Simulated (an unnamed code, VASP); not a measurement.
One calculation of Mn, two programs

```
Mn
1.0
     2.31484    0.00000    0.00000
     0.00000    2.31484    0.00000
     0.00000    0.00000    2.31484
Mn
1
Direct
  0.00000 0.00000 0.00000
```

The cell was built by a generator and needn't be a form met in nature.

Alike in both runs: functional BLYP; k mesh 13 × 13 × 13; occupations fermi-dirac, width 0.1 eV; no spin polarisation.

The unnamed code relaxed the structure, and its values are those at the end. VASP's run is a single point on that final structure, the one shown.

|  | VASP | unnamed code |
| --- | --- | --- |
| version | VASP 6.6.1 | unnamed code |
| potentials or method | VASP PAW PBE potentials, release 64 (Mn_pv) | plane waves (420 eV) with PAW, scalar-relativistic |
| plane-wave cutoff (eV) | 520 | 420 |
| valence electrons in the cell | 13 | 15 |

|  | VASP | unnamed code | unnamed code less VASP |
| --- | --- | --- | --- |
| pressure (GPa) | 0.2 | 0.0 | -0.18 |

The two sets of potentials don't hold the same shells in valence.

Caveats: the PAW data sets were made with another functional, which shifts forces and pressure a little (VASP); the run has no spin polarisation. Spin polarisation is off, so any magnetic state and its effect on volume and gap are missing.

Cost of the runs:

|  | unnamed code | VASP |
| --- | --- | --- |
| wall time | 2.6 s | not given |
| run on | 2 threads | 1 core |
| processor | Intel Xeon Platinum 8259CL (Skylake/Cascade Lake) | Intel Xeon Platinum 8559C (Emerald Rapids) |
| launch command | not recorded | `mpirun -np 1 vasp_std > vasp.out` |

Each time is that of a single run on a shared host, so it is rough. The unnamed code's time covers its whole relaxation, of 5 steps. The unnamed code was a development build. These times show the scale of the cost.
